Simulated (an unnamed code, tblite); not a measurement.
# BiB2As with GFN1-xTB from a Python script

These are simulated results from tblite 0.8.0, not measurements. The cell was built from a prototype and was relaxed with r2SCAN in plane waves (unnamed code). It may be hypothetical. All runs are without spin polarisation.

Space group P-4m2 (No. 115), tetragonal; conventional cell a = 3.614 Å, c = 5.173 Å, 16.90 Å³ an atom. As has 4 B at 2.13 Å; B has 2 As at 2.13 Å and 2 Bi at 2.32 Å; Bi has 4 B at 2.32 Å.

tblite solves periodic systems at the zone centre alone, so the script builds a cluster of 3×3×2 conventional cells (72 atoms), which folds in a coarse mesh of k points.

The script, run.py:

```python
import json
from ase import Atoms
from ase.build import make_supercell
from ase.units import Bohr, GPa, Hartree
from tblite.interface import Calculator

atoms = Atoms(['As', 'B', 'Bi', 'B'],
              cell=[[3.61435115, 0.0, 0.0], [0.0, 3.61435115, 0.0], [0.0, 0.0, 5.17338383]],
              scaled_positions=[[0.0, 0.0, 0.0], [0.0, 0.5, 0.780760285], [0.5, 0.5, 0.5], [0.5, 0.0, 0.219239715]],
              pbc=True)
cluster = make_supercell(atoms, [[3, 0, 0], [0, 3, 0], [0, 0, 2]])
calc = Calculator('GFN1-xTB', cluster.numbers, cluster.positions / Bohr, lattice=cluster.cell[:] / Bohr, periodic=cluster.pbc)
calc.set('temperature', 0.02 / Hartree)
calc.set('max-iter', 150)
res = calc.singlepoint()
levels = res.get('orbital-energies') * Hartree
nv = round(res.get('orbital-occupations').sum() / 2)
cells = len(cluster) // len(atoms)
out = {'energy_per_cell': res.get('energy') * Hartree / cells, 'homo': levels[nv - 1], 'lumo': levels[nv],
       'stress': (-res.get('virial') * Hartree / cluster.get_volume() / GPa).tolist(), 'charges': res.get('charges')[:len(atoms)].tolist(), 'electrons': 2 * nv / cells}
json.dump(out, open('results.json', 'w'))
for key, value in out.items():
    print(key, value)
```

Command: `python run.py`.

The log:

```
------------------------------------------------------------
  cycle        total energy    energy error   density error
------------------------------------------------------------
      1     -133.1970558231  -1.3319899E+02   8.9324025E-01
      2     -131.5082503489   1.6888055E+00   4.3641708E-01
      3     -110.3834867063   2.1124764E+01   6.6909676E-01
      4     -134.8610879367  -2.4477601E+01   1.4529083E-01
      5     -134.8677323253  -6.6443885E-03   2.0505303E-02
      6     -134.8801076749  -1.2375350E-02   1.0049220E-02
      7     -134.8836692242  -3.5615492E-03   2.4089576E-03
      8     -134.8837662108  -9.6986617E-05   1.2051362E-03
      9     -134.8838540523  -8.7841539E-05   4.3552184E-04
     10     -134.8838600999  -6.0475948E-06   5.2790132E-05
     11     -134.8838603046  -2.0469739E-07   2.2223834E-05
     12     -134.8838603547  -5.0045060E-08   5.3836632E-06
------------------------------------------------------------

energy_per_cell -203.90982180930087
homo -8.095755946383909
lumo -7.3298166796971
stress [[-6.561925639726185, -6.998400356204802e-07, 7.749952228873668e-07], [-6.998400356175195e-07, -6.561926363020668, -1.5472936759798037e-07], [7.749952230276956e-07, -1.5472936748741213e-07, -7.126906327442195]]
charges [0.1572418727388189, -0.3259290525635097, 0.49461297071938715, -0.32592898796666137]
electrons 16.0
```

The cycle table is in hartree for the whole cluster, and the lines after it are in eV (the energy for one cell). The printed stress is in GPa and positive in compression, and the pressure is its mean diagonal.

GFN1-xTB gives a gap of 0.77 eV. On the same cell, plane-wave PBE (unnamed code, 8×8×6 k points and the special points) gives a gap of 0.35 eV and r2SCAN a gap of 0.49 eV; on shared hosts these took about 13 and 28 core-seconds on the 4-atom cell. Spin-orbit coupling, left out in all these runs, can cut or reorder the gap by tenths of an eV, up to about 1 eV with Pb or Bi. xTB was fitted to molecules, so gaps, charges and pressures of solids can be far off, and the gap also depends on the size of the cluster.

The same script was run on cells scaled at fixed shape and fractional coordinates:

| volume (Å³/atom) | energy (meV/atom) | pressure (GPa, positive in compression) | gap (eV) |
| --- | --- | --- | --- |
| 14.87 | 5.6 | 9.80 | 0.86 |
| 15.88 | -23.1 | -0.09 | 0.89 |
| 16.90 | 0.0 | -6.75 | 0.77 |
| 17.91 | 57.6 | -10.61 | 0.06 |
| 18.92 | 124.7 | -12.07 | 0.00 |

The pressure crosses zero near 15.9 Å³/atom, but the curve is too rough for a fit.

xTB was fitted mostly to molecules, and a small cluster samples few k points, so gaps, pressures and kinks along a curve can be far from a solid's.

Spin-orbit coupling is left out; in compounds of Pb, Bi, Tl or Hg it can lower a gap by up to about 1 eV, split its edges or invert the bands.
